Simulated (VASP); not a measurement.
# GeH₄: convergence, anharmonic free energy of a molecule in internal coordinates

GeH₄, molecule in box, 5 atoms in the cell. PBE, thermodynamic integration from a harmonic reference in internal coordinates; PAW potentials Ge, H (PBE set). VASP 6.6.1.

Wanted: anharmonic free energy within 3 meV a molecule.

Temperature (K): 300; Force field (from an earlier run): trained on the fly.

POSCAR:
```
GeH4
   1.00000000000000
     8.5000000000000000    0.0000000000000000    0.0000000000000000
     0.0000000000000000    8.5000000000000000    0.0000000000000000
     0.0000000000000000    0.0000000000000000    8.5000000000000000
  Ge              H
     1     4
Direct
     0.4519963541984139    0.5450182152081516    0.4970819754177809
     0.4824370333560769    0.6224940964283717    0.6593296242091324
     0.2842214877579034    0.4734915771135935    0.4943246868731703
     0.5747459596605198    0.4131695288605353    0.4685964514089564
     0.4664029335118653    0.6710064025128698    0.3660054994893759
```

The series start from Coupling points: 3; Time per coupling point (ps): 10. Each series keeps the choices made before it, and each single choice may use up half of a tolerance.

## Coupling points

| Coupling points | Anharmonic free energy (meV a molecule) | Time (s) |
|---|---|---|
| 1 | -0.9 | 3.5 |
| 3 | -1.0 | 11 |
| 5 | -1.2 | 18 |
| 8 (reference) | -1.2 | 28 |

Chosen: 1, the loosest value from which every tighter one stays within half of the tolerance.

## Time per coupling point (ps)

| Time per coupling point (ps) | Anharmonic free energy (meV a molecule) | Time (s) |
|---|---|---|
| 1 | -1.0 | 0.8 |
| 3 | -1.2 | 1.5 |
| 10 | -0.9 | 3.5 |
| 40 | -1.2 | 13 |
| 150 (reference) | -1.2 | 45 |

Chosen: 1.

## All choices together

| Input | Anharmonic free energy (meV a molecule) | Time (s) |
|---|---|---|
| chosen settings | -1.0 | 0.8 |
| reference settings throughout | -1.3 | 412 |

The tolerance is met.

## The input

INCAR:
```
SYSTEM = GeH4
PREC = Normal ; ENCUT = 250
ISYM = 0 ; ISMEAR = 0
SIGMA = 0.05 ; LWAVE = .False.
LCHARG = .False. ; ML_LMLFF = .True.
ML_MODE = run ; NWRITE = 0
IBRION = 0 ; ISIF = 2
TEBEG = 300 ; POTIM = 0.7
RANDOM_SEED = 213831 0 0 ; MDALGO = 1
ANDERSEN_PROB = 0.014 ; TILAMBDA = 0.5
NSW = 1430 ; ML_OUTBLOCK = 10
```

KPOINTS:
```
k-points
0
Gamma
  1 1 1
```

ICONST:
```
R 1 4 3
R 1 5 3
R 1 2 3
R 1 3 3
A 4 1 5 3
A 4 1 2 3
A 4 1 3 3
A 5 1 2 3
A 5 1 3 3
A 2 1 3 3
```

Commands:
```
cat potpaw_PBE.64/Ge/POTCAR potpaw_PBE.64/H/POTCAR > POTCAR
cp ../ML_FF ML_FF
cp ../HESSEMAT HESSEMAT
cp ../POSCAR.min POSCAR
mpirun -np 4 vasp_gam > vasp.out
```

Limits: ML_FF is the force field of an earlier training run on this subject; POSCAR.min is its relaxed minimum; HESSEMAT holds the Hessian at that minimum; the nuclei move classically; forces come from a force field fitted to DFT on this subject alone; the box is small, so the result also holds how the molecule's energy changes with its orientation towards its periodic images, which isn't anharmonicity.

The chosen input took VASP 6.6.1 0.8 s on 4 cores (Intel Xeon 6975P-C (Granite Rapids)), a shared host.
